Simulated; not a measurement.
Method: DFT PBE, scalar-relativistic, plane waves, PAW. All cells share a 420 eV cutoff and Γ-centred k meshes spaced at most about 0.3 Å⁻¹ (about 0.25 or finer for metals, 2π included). Collinear spin in cells that started with moments and kept them past the coarse steps, no spin elsewhere.

These are static total energies at zero pressure. All come from trial cells, and lower structures may exist.

Problem. Order these relaxed structures of Al₃CoNi₂ by energy, lowest first, with the energy over the lowest of them.
A.

Space group P-3m1 (No. 164). a = 4.077 Å, b = 4.077 Å, c = 4.992 Å, α = 90.00°, β = 90.00°, γ = 120.00°
```tsv
atom	site	symmetry	x	y	z
Al	1a	-3m.	0.0000	0.0000	0.0000
Al	2d	3m.	0.3333	0.6667	0.6653
Co	1b	-3m.	0.0000	0.0000	0.5000
Ni	2d	3m.	0.3333	0.6667	0.1709
```

B.

Space group P4/mmm (No. 123). a = 2.852 Å, b = 2.852 Å, c = 8.810 Å, α = 90.00°, β = 90.00°, γ = 90.00°
```csv
atom,site,symmetry,x,y,z
Al,2g,4mm,0.0000,0.0000,0.6637
Al,1a,4/mmm,0.0000,0.0000,0.0000
Co,1d,4/mmm,0.5000,0.5000,0.5000
Ni,2h,4mm,0.5000,0.5000,0.8312
```

Solution. B (0 meV/atom), A (17 meV/atom). Forms: B P4/mmm, moments up to 0.0 μB; A P-3m1, moments up to 0.4 μB. Counting all near atoms (those within 1.25 times the shortest distance at each site; a plus sign parts nearer from farther groups): B has Al 8+6, Co 8+6, Ni 8+6; A has Al 8+6, Co 8+6, Ni 8+6.

Another magnetic order may lie lower. Cells relaxed within their symmetry can be saddle points. Some structure types and database cells were kept out of the candidates from the start, so a known form may be missing.

Run times: of two of the runs behind this (PBE cell relaxation; inputs of 6 atoms), the shorter took 2.4 min of wall time and the longer 2.6 min, on one thread of Intel Xeon 6975P-C (Granite Rapids). Launch command: `dft run input.yaml --threads 1 --pin off --max-ram 2560MiB --backend cpu --events-out ev --progress --plain --runs-dir out`. The hosts were shared, and the program was a development build.
